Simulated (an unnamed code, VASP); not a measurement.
# GaP (GaP(110)): VASP beside the unnamed code

One calculation is typed for both programs; each brings its own data sets and cutoff. How far apart do they land? The structure shown is the end of the VASP relaxation below.

Program: the unnamed code. Level of theory: plane waves, with VASP 6.6.1 beside it; single point at PBE and band structure at PBE. Results are calculated unless marked as measured.

## Step 1: Set-up

The cell holds 18 atoms: 9 Ga and 9 P. Cell: a = 3.874 Å, b = 5.479 Å, c = 31.744 Å, α = 90.0°, β = 90.0°, γ = 90.0°. It derives from GaP. As first built, before any earlier steps moved the atoms: 9 layers, strained by -1 % in the plane. Vacuum lies along c.

## Step 2: VASP: relaxation, PBE

This run makes the geometry at which the two programs are then compared.

Lines of VASP's logs that name or quote its potential files are left out.

Contents of INCAR:

```
SYSTEM = GaP
PREC = Normal
ENCUT = 320
EDIFF = 1E-05
NELM = 120
ISMEAR = 0
SIGMA = 0.03
LREAL = Auto
ALGO = Fast
GGA = PE
NBANDS = 54
LORBIT = 11
LWAVE = .FALSE.
LCHARG = .FALSE.
KPAR = 2
NCORE = 2
IBRION = 2
NSW = 60
ISIF = 2
EDIFFG = -0.03
POTIM = 0.4
MAXMIX = 40
IDIPOL = 3
LDIPOL = .TRUE.
DIPOL = 0.5 0.5 0.5
```

Contents of POSCAR:

```
GaP
1.0
    3.8739328474      0.0000000000      0.0000000000
    0.0000000000      5.4785683725      0.0000000000
    0.0000000000      0.0000000000     31.7439827532
Ga P
9 9
Direct
    0.0000000000      0.0000000000      0.2520162700
    0.5000000000      0.5000000000      0.3140122000
    0.0000000000      0.0000000000      0.3760081300
    0.5000000000      0.5000000000      0.4380040700
    0.0000000000      0.0000000000      0.5000000000
    0.5000000000      0.5000000000      0.5619959300
    0.0000000000      0.0000000000      0.6239918700
    0.5000000000      0.5000000000      0.6859878000
    0.0000000000      0.0000000000      0.7479837300
    0.0000000000      0.7500000000      0.3140122000
    0.5000000000      0.2500000000      0.2520162700
    0.0000000000      0.7500000000      0.4380040700
    0.5000000000      0.2500000000      0.3760081300
    0.0000000000      0.7500000000      0.5619959300
    0.5000000000      0.2500000000      0.5000000000
    0.0000000000      0.7500000000      0.6859878000
    0.5000000000      0.2500000000      0.6239918700
    0.5000000000      0.2500000000      0.7479837300
```

Contents of KPOINTS:

```
Automatic mesh
0
Gamma
6 5 1
0 0 0
```

The projector-augmented-wave data sets are Ga and P (PBE family, release 64).

Run with:

```sh
> mpirun -np 4 vasp_std
```

Numbers of over 12 decimals in the logs are rounded to 6 here.

Output:

```text
[banner, memory and clock lines left out]
running    4 mpi-ranks, on    1 nodes
 distrk:  each k-point on    2 cores,    2 groups
 distr:  one band on    2 cores,    1 groups

 POSCAR found type information on POSCAR GaP
 POSCAR found :  2 types and      18 ions
 LDA part: xc-table for (Slater+PW92), standard interpolation
 POSCAR, INCAR and KPOINTS ok, starting setup
 FFT: planning ... GRIDC
 FFT: planning ... GRID_SOFT
 FFT: planning ... GRID
 WAVECAR not read
 entering main loop
       N       E                     dE             d eps       ncg     rms          rms(c)
DAV:   1     0.290923448043E+03    0.29092E+03   -0.19114E+04  1304   0.696E+02
DAV:   2    -0.470020601737E+02   -0.33793E+03   -0.32481E+03  1706   0.156E+02
DAV:   3    -0.805442849814E+02   -0.33542E+02   -0.33070E+02  1562   0.502E+01
DAV:   4    -0.819091946772E+02   -0.13649E+01   -0.13595E+01  1792   0.115E+01
DAV:   5    -0.819554016494E+02   -0.46207E-01   -0.46179E-01  1752   0.203E+00    0.147E+01
RMM:   6    -0.789738467424E+02    0.29816E+01   -0.39956E+00  1296   0.441E+00    0.869E+00
RMM:   7    -0.786674077925E+02    0.30644E+00   -0.46369E+00  1296   0.470E+00    0.267E+00
RMM:   8    -0.785668941135E+02    0.10051E+00   -0.84877E-01  1297   0.243E+00    0.678E-01
RMM:   9    -0.785391773679E+02    0.27717E-01   -0.74270E-02  1330   0.854E-01    0.280E-01
RMM:  10    -0.785423017350E+02   -0.31244E-02   -0.26189E-02  1535   0.409E-01    0.229E-01
RMM:  11    -0.785417264246E+02    0.57531E-03   -0.47308E-03  1302   0.190E-01    0.773E-02
RMM:  12    -0.785423122132E+02   -0.58579E-03   -0.16791E-03  1370   0.115E-01    0.501E-02
RMM:  13    -0.785425821233E+02   -0.26991E-03   -0.43763E-04  1441   0.550E-02    0.297E-02
RMM:  14    -0.785428100878E+02   -0.22796E-03   -0.18998E-04  1248   0.325E-02    0.153E-02
RMM:  15    -0.785428995725E+02   -0.89485E-04   -0.58865E-05  1029   0.166E-02    0.962E-03
RMM:  16    -0.785430040263E+02   -0.10445E-03   -0.26129E-05   938   0.123E-02    0.136E-02
RMM:  17    -0.785430541197E+02   -0.50093E-04   -0.21267E-05   919   0.970E-03    0.502E-03
RMM:  18    -0.785430733866E+02   -0.19267E-04   -0.11497E-05   904   0.647E-03    0.422E-03
RMM:  19    -0.785430996864E+02   -0.26300E-04   -0.43250E-06   785   0.451E-03    0.506E-03
RMM:  20    -0.785431234283E+02   -0.23742E-04   -0.25031E-06   664   0.348E-03    0.226E-03
RMM:  21    -0.785431417575E+02   -0.18329E-04   -0.13594E-06   625   0.304E-03    0.219E-03
RMM:  22    -0.785431532729E+02   -0.11515E-04   -0.50271E-07   472   0.227E-03    0.760E-04
RMM:  23    -0.785431556919E+02   -0.24190E-05   -0.16213E-07   447   0.218E-03
   1 F= -.78543156E+02 E0= -.78543156E+02  d E =-.785432E+02
[... from here on, the cycles between the ionic steps are left out ...]
   2 F= -.78951285E+02 E0= -.78951285E+02  d E =-.408129E+00
  12 F= -.79906359E+02 E0= -.79906359E+02  d E =-.826443E-02
  13 F= -.79906774E+02 E0= -.79906774E+02  d E =-.867953E-02
  14 F= -.79912141E+02 E0= -.79912141E+02  d E =-.536635E-02
  15 F= -.79912316E+02 E0= -.79912316E+02  d E =-.554162E-02
  16 F= -.79914539E+02 E0= -.79914539E+02  d E =-.222272E-02
  17 F= -.79915361E+02 E0= -.79915361E+02  d E =-.304489E-02
  18 F= -.79916888E+02 E0= -.79916888E+02  d E =-.152736E-02
  19 F= -.79917933E+02 E0= -.79917933E+02  d E =-.257230E-02
  20 F= -.79918796E+02 E0= -.79918796E+02  d E =-.862263E-03
  21 F= -.79919053E+02 E0= -.79919053E+02  d E =-.111981E-02
  22 F= -.79919079E+02 E0= -.79919079E+02  d E =-.114594E-02
 curvature:  -2.61 expect dE=-0.104E-02 dE for cont linesearch -0.218E-06
 trial: gam= 0.40045 g(F)=  0.398E-03 g(S)=  0.000E+00 ort = 0.116E-04 (trialstep = 0.179E+01)
 search vector abs. value=  0.665E-03
 bond charge predicted
       N       E                     dE             d eps       ncg     rms          rms(c)
DAV:   1    -0.799195250871E+02   -0.44864E-03   -0.18261E-02  1320   0.400E-01    0.578E-02
RMM:   2    -0.799196049420E+02   -0.79855E-04   -0.12626E-03  1297   0.120E-01    0.614E-02
RMM:   3    -0.799195927300E+02    0.12212E-04   -0.19813E-04  1322   0.546E-02    0.372E-02
RMM:   4    -0.799196122285E+02   -0.19498E-04   -0.46358E-05  1176   0.258E-02    0.268E-02
RMM:   5    -0.799196173346E+02   -0.51061E-05   -0.12643E-05   877   0.120E-02
  23 F= -.79919617E+02 E0= -.79919617E+02  d E =-.538097E-03
 trial-energy change:   -0.000538  1 .order   -0.000544   -0.000721   -0.000366
 step:   3.6434(harm=  3.6434)  dis= 0.00589  next Energy=   -79.919812 (dE=-0.733E-03)
 reached required accuracy - stopping structural energy minimisation
```

From OUTCAR (step 2):

```text
ion  position               nearest neighbor table
   1  0.000  0.000  0.252-  11 2.37  11 2.37  10 2.40
   2  0.500  0.500  0.314-  10 2.37  10 2.37  13 2.40  11 2.40
   3  0.000  0.000  0.376-  13 2.37  13 2.37  10 2.40  12 2.40
   4  0.500  0.500  0.438-  12 2.37  12 2.37  15 2.40  13 2.40
   5  0.000  0.000  0.500-  15 2.37  15 2.37  12 2.40  14 2.40
   6  0.500  0.500  0.562-  14 2.37  14 2.37  15 2.40  17 2.40
   7  0.000  0.000  0.624-  17 2.37  17 2.37  16 2.40  14 2.40
   8  0.500  0.500  0.686-  16 2.37  16 2.37  18 2.40  17 2.40
   9  0.000  0.000  0.748-  18 2.37  18 2.37  16 2.40
  10  0.000  0.750  0.314-   2 2.37   2 2.37   3 2.40   1 2.40
  11  0.500  0.250  0.252-   1 2.37   1 2.37   2 2.40
  12  0.000  0.750  0.438-   4 2.37   4 2.37   5 2.40   3 2.40
  13  0.500  0.250  0.376-   3 2.37   3 2.37   2 2.40   4 2.40
  14  0.000  0.750  0.562-   6 2.37   6 2.37   5 2.40   7 2.40
  15  0.500  0.250  0.500-   5 2.37   5 2.37   6 2.40   4 2.40
  16  0.000  0.750  0.686-   8 2.37   8 2.37   9 2.40   7 2.40
  17  0.500  0.250  0.624-   7 2.37   7 2.37   8 2.40   6 2.40
  18  0.500  0.250  0.748-   9 2.37   9 2.37   8 2.40

  LATTYP: Found a simple orthorhombic cell.
 ALAT       =     3.8739328474
 B/A-ratio  =     1.4142135624
 C/A-ratio  =     8.1942521989

 Subroutine GETGRP returns: Found  4 space group operations
 (whereof  4 operations were pure point group operations)

The static configuration has the point symmetry C_2v.

 Found     12 irreducible k-points:

   k-points           NKPTS =     12   k-points in BZ     NKDIM =     12   number of bands    NBANDS=     54

   dimension x,y,z NGX =    18 NGY =   24 NGZ =  140
   dimension x,y,z NGXF=    36 NGYF=   48 NGZF=  280

   ENCUT  =  320.0 eV  23.52 Ry    4.85 a.u.   5.65  7.99 46.30*2*pi/ulx,y,z

   NELECT =      72.0000    total number of electrons

 k-points in reciprocal lattice and weights: Automatic mesh
   0.00000000  0.00000000  0.00000000       0.033
   0.16666667  0.00000000  0.00000000       0.067
   0.33333333  0.00000000  0.00000000       0.067
   0.50000000  0.00000000  0.00000000       0.033
   0.00000000  0.20000000  0.00000000       0.067
   0.16666667  0.20000000  0.00000000       0.133
   0.33333333  0.20000000  0.00000000       0.133
   0.50000000  0.20000000  0.00000000       0.067
   0.00000000  0.40000000  0.00000000       0.067
   0.16666667  0.40000000  0.00000000       0.133
   0.33333333  0.40000000  0.00000000       0.133
   0.50000000  0.40000000  0.00000000       0.067

 dipolmoment           0.000000      0.000000      0.000000 electrons x Angstroem

 average (electrostatic) potential at core
       1 -17.8971       2 -17.6449       3 -17.6623       4 -17.6559       5 -17.6522
       6 -17.6559       7 -17.6623       8 -17.6449       9 -17.8971      10 -88.6557
      11 -88.2377      12 -88.6139      13 -88.5849      14 -88.6139      15 -88.6066
      16 -88.6557      17 -88.5849      18 -88.2377

 E-fermi :  -0.4528

 k-point     1 :       0.0000    0.0000    0.0000
  band No.  band energies     occupation
    ...
     32      -0.9316      2.00000
     33      -0.9116      2.00000
     34      -0.8012      2.00000
     35      -0.6918      2.00000
     36      -0.5956      2.00000
     37       1.0247      0.00000
     38       1.2126      0.00000
     39       1.3499      0.00000
     40       1.4090      0.00000
     41       1.5502      0.00000
    ...

 k-point     2 :       0.1667    0.0000    0.0000
  band No.  band energies     occupation
    ...
     32      -1.7949      2.00000
     33      -1.5365      2.00000
     34      -1.4561      2.00000
     35      -1.1823      2.00000
     36      -1.0155      2.00000
     37       1.3426      0.00000
     38       1.6983      0.00000
     39       1.8326      0.00000
     40       2.2114      0.00000
     41       2.3473      0.00000
    ...

 k-point     3 :       0.3333    0.0000    0.0000
  band No.  band energies     occupation
    ...
     32      -2.3571      2.00000
     33      -2.1848      2.00000
     34      -1.8850      2.00000
     35      -1.5673      2.00000
     36      -1.3022      2.00000
     37       0.9066      0.00000
     38       1.0543      0.00000
     39       1.4538      0.00000
     40       1.7065      0.00000
     41       1.9269      0.00000
    ...

  Total        2.1174865      1.8112347     -0.4643770      0.0000000      0.0000000      0.0000000
  in kB        5.0355932      4.3072960     -1.1043346      0.0000000      0.0000000      0.0000000
  external PRESSURE =       2.7461849 kB  Pullay stress =       0.0000000 kB

  energy-cutoff  :      320.00
  volume of cell :      673.72
      direct lattice vectors                 reciprocal lattice vectors
     3.873932847  0.000000000  0.000000000     0.258135605  0.000000000  0.000000000
     0.000000000  5.478568372  0.000000000     0.000000000  0.182529437  0.000000000
     0.000000000  0.000000000 31.743982753     0.000000000  0.000000000  0.031502033

 POSITION                                       TOTAL-FORCE (eV/Angst)
 -----------------------------------------------------------------------------------
      0.00000      0.31678      8.41255        -0.000000      0.007125      0.003326
      1.93697      2.64694      9.87077        -0.000000      0.017052      0.007450
      0.00000      5.41918     11.95506         0.000000     -0.004384      0.001898
      1.93697      2.67606     13.89160        -0.000000     -0.011503     -0.016401
      0.00000      5.42593     15.87199        -0.000000     -0.003853      0.000000
      1.93697      2.67606     17.85238        -0.000000     -0.011503      0.016401
      0.00000      5.41918     19.78892         0.000000     -0.004384     -0.001898
      1.93697      2.64694     21.87321        -0.000000      0.017052     -0.007450
      0.00000      0.31678     23.33144        -0.000000      0.007125     -0.003326
      0.00000      4.03835      9.98146        -0.000000      0.011363      0.000301
      1.93697      1.47398      7.76844         0.000000     -0.011284      0.022146
      3.87393      4.05768     13.91237        -0.000000      0.009396     -0.007536
      1.93697      1.33252     11.90653        -0.000000     -0.022487      0.000027
      0.00000      4.05768     17.83162        -0.000000      0.009396      0.007536
      1.93697      1.32790     15.87199        -0.000000      0.013300      0.000000
      0.00000      4.03835     21.76253         0.000000      0.011363     -0.000301
      1.93697      1.33252     19.83745        -0.000000     -0.022487     -0.000027
      1.93697      1.47398     23.97554         0.000000     -0.011284     -0.022146
 -----------------------------------------------------------------------------------
    total drift:                               -0.000000     -0.010715      0.000009

  FREE ENERGIE OF THE ION-ELECTRON SYSTEM (eV)
  ---------------------------------------------------
  free  energy   TOTEN  =       -79.9196173346 eV

  energy  without entropy=      -79.9196173346  energy(sigma->0) =      -79.91961733

 reached required accuracy - stopping structural energy minimisation

 vacuum level on the upper side and lower side of the slab         4.605         4.605

 total charge
# of ion       s       p       d       tot
------------------------------------------
    1        1.135   1.065   0.127   2.327
    2        1.064   1.204   0.157   2.425
    3        1.068   1.225   0.156   2.450
    4        1.068   1.228   0.158   2.454
    5        1.068   1.236   0.159   2.463
    6        1.068   1.228   0.158   2.454
    7        1.068   1.225   0.156   2.450
    8        1.064   1.204   0.157   2.425
    9        1.135   1.065   0.127   2.327
   10        1.029   1.506   0.000   2.534
   11        1.074   1.418   0.000   2.492
   12        1.025   1.512   0.000   2.537
   13        1.027   1.502   0.000   2.529
   14        1.025   1.512   0.000   2.537
   15        1.025   1.510   0.000   2.535
   16        1.029   1.506   0.000   2.534
   17        1.027   1.502   0.000   2.529
   18        1.074   1.418   0.000   2.492
--------------------------------------------------
tot         19.073  24.068   1.354  44.494

[... 3 further parts left out ...]
```

CONTCAR:

```
GaP
   1.00000000000000
     3.8739328473999999    0.0000000000000000    0.0000000000000000
     0.0000000000000000    5.4785683724999998    0.0000000000000000
     0.0000000000000000    0.0000000000000000   31.7439827532000010
  Ga              P
     9     9
Direct
     0.0000000000000000    0.0578214216684065    0.2650123308052780
     0.5000000000000000    0.4831435860925441    0.3109494348398546
     0.0000000000000000    0.9891603783983715    0.3766087049716312
     0.5000000000000000    0.4884590626161542    0.4376136398621482
     0.0000000000000000    0.9903910970939148    0.5000000000000000
     0.5000000000000000    0.4884590626161542    0.5623863601378517
     0.0000000000000000    0.9891603783983715    0.6233912950283688
     0.5000000000000000    0.4831435860925441    0.6890505651601455
     0.0000000000000000    0.0578214216684065    0.7349876691947218
     0.0000000000000000    0.7371168691903128    0.3144361504296172
     0.5000000000000000    0.2690444722135080    0.2447217998089670
     1.0000000000000000    0.7406454044522492    0.4382678650005970
     0.5000000000000000    0.2432232401796662    0.3750800348757846
     0.0000000000000000    0.7406454044522492    0.5617321349994031
     0.5000000000000000    0.2423800332836608    0.5000000000000000
     0.0000000000000000    0.7371168691903128    0.6855638495703826
     0.5000000000000000    0.2432232401796662    0.6249199651242155
     0.5000000000000000    0.2690444722135080    0.7552782001910328
```

The gap is read on the k-mesh alone, so it is an upper bound where the band edges lie off the mesh. The data set Ga keeps the semicore shell frozen, which is cheaper and a little less accurate. The run keeps the 4 symmetry operations of its start, so it cannot find a distortion of lower symmetry.

(Part 1 of 3 ends here.)

[Lines on the potential files, build, host, timing and source positions are cut from VASP's logs without a mark.]

[Logs are printed without paths, hosts, clocks, repeated set-up lines and the standing remarks that a program may print on its own settings, such as how far it seeks lower states.]

[Hosts, paths, dates, database ids (printed as entryN), source tags and the programs' standing remarks are cut or masked in the printed files.]
